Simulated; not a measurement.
## ThN (rocksalt structure)

Computed with an electronic-structure code (plane waves, PAW, 420 eV cutoff): PBE, scalar-relativistic, no spin polarisation, 12×12×12 k-mesh, Gaussian smearing of 0.05 eV. The datasets are the program's generated set soft_2.

```
CELL_PARAMETERS angstrom
0.00000 2.58657 2.58657
2.58657 0.00000 2.58657
2.58657 2.58657 0.00000
ATOMIC_POSITIONS crystal
Th 0.50000 0.50000 0.50000
N 0.00000 0.00000 0.00000
```

The start was a prototype's sites filled with these elements; the Crystallography Open Database holds the compound in this structure.

Q: Which orbitals carry the states at the Fermi level, and how many states are there?

A: Within 0.1 eV of it: Th 6d 54 %, Th 5f 37 % (shares among the projected shells). The density of states at the Fermi level is about 1.1 states/eV per cell, averaged over 0.3 eV.

Density of states (tetrahedra, averaged over 0.4 eV; states/eV per cell of 2 atoms; energy in eV from the Fermi level; projections on Löwdin-orthogonalised atomic orbitals, summed over sites):

```tsv
E	total	Th 5f	N 2p	Th 6d	Th 7s	Th 6p
-5.65	0.0	0.0	0.0	0.0	0.0	0.0
-5.25	0.3	0.0	0.1	0.1	0.0	0.0
-4.85	0.9	0.0	0.5	0.3	0.1	0.0
-4.45	1.4	0.1	0.8	0.3	0.2	0.0
-4.05	2.0	0.1	1.2	0.5	0.1	0.0
-3.65	2.1	0.1	1.3	0.5	0.0	0.1
-3.25	2.0	0.1	1.3	0.4	0.0	0.1
-2.85	2.5	0.2	1.6	0.4	0.0	0.1
-2.45	2.3	0.2	1.4	0.5	0.0	0.2
-2.05	1.0	0.0	0.6	0.2	0.0	0.1
-1.65	0.6	0.0	0.4	0.2	0.0	0.0
-1.25	0.5	0.1	0.1	0.3	0.0	0.0
-0.85	0.5	0.1	0.1	0.3	0.0	0.0
-0.45	0.7	0.2	0.1	0.4	0.0	0.0
-0.05	1.0	0.4	0.1	0.6	0.0	0.0
0.35	0.9	0.4	0.1	0.4	0.0	0.0
0.75	0.8	0.4	0.1	0.3	0.0	0.0
1.15	0.9	0.5	0.0	0.4	0.0	0.0
1.55	1.5	0.8	0.0	0.6	0.0	0.0
1.95	3.0	2.2	0.0	0.6	0.0	0.0
2.35	5.0	4.4	0.0	0.4	0.1	0.0
2.75	5.1	4.2	0.2	0.4	0.1	0.0
3.15	5.9	5.3	0.1	0.4	0.0	0.0
3.55	6.6	6.1	0.1	0.3	0.0	0.0
3.95	2.8	2.4	0.2	0.2	0.1	0.0
```

With 17 valence electrons in the calculation's cell and no magnetic order, the bands, two electrons each, can't all be full or empty: band theory demands a metal. (Only strong correlation, outside this picture, could make a Mott insulator of it.) A formal count (Th⁴⁺, N³⁻) leaves 1 electron a formula unit beyond the anions' closed shells. It goes into the bands above the anion p states, which fits the metal found.

Spin–orbit coupling, which matters for such heavy elements, is left out. Spin polarisation wasn't tried.

Run time: the PBE single point behind this (2 atoms in its input) took 12 s on 2 threads (processor not recorded). The program was a development build.
